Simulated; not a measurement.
Zincblende LuSb, relaxed with r2SCAN: space group F-43m (No. 216), cubic; conventional cell a = 6.804 Å, 39.37 Å³ an atom. Around Lu lie 4 Sb at 2.95 Å; around Sb lie 4 Lu at 2.95 Å. The primitive cell holds 2 atoms in 78.75 Å³. No magnetic order and no zero-point or thermal motion; the cell was built from a prototype and may be hypothetical.

Computed values: PBE gives a gap of 1.55 eV and PBE0 (25 % exact exchange) 2.89 eV; one over PBE's mean ε∞ is 0.129. HSE06+SOC (4×4×4) gives a least gap of 2.17 eV, direct. r2SCAN's ε∞ is 6.92.

What is the density?
The cell holds 1 Lu, 1 Sb: M = 1×174.967 + 1×121.760 = 296.73 u in V = 78.75 Å³. ρ = 1.66054 × M/V = 1.66054 × 296.73/78.75 = 6.257 g/cm³, for the static r2SCAN lattice.

Taking the gap as linear in the share of unscreened exchange, estimate the gap of the hybrid whose share is 1/ε∞.
The slope is (2.89 − 1.55)/0.25 = 5.36 eV per unit share, so E_g ≈ 1.55 + 5.36 × 0.129 = 2.24 eV. The run with that share gives 2.23 eV (4×4×4 mesh), -0.01 eV from the straight line.

At what wavelength does absorption set in by HSE06+SOC, excitons left aside?
λ = 1239.84 eV nm/E: 571 nm for the least gap. The direct edge lies in the visible range.

What refractive index and reflectivity at normal incidence follow, below the gap and above the phonons?
n = √6.92 = 2.631; R = ((n − 1)/(n + 1))² = (1.631/3.631)² = 20.2 % a face.

Only the levels marked +SOC include spin-orbit coupling.

The meshes of the hybrids are coarse, so their gaps aren't converged to the digits shown.

Time and hardware: 9 timed runs behind this (inputs of 2 atoms) took 3.5 s to 4.6 min of wall time each (median 44 s), on 2 threads of Arm Neoverse V1. Of these: PBE band structure, 5.2 s; PBE relaxation, 14 s; r2SCAN relaxation, 16 s; PBE0 single point, 53 s. Launch command: `dft run input.yaml --threads 2 --pin off --max-ram 2211MiB --backend cpu --events-out ev --progress --plain --runs-dir out`. This isn't a like-for-like benchmark. The hosts were shared, and the program was a development build.
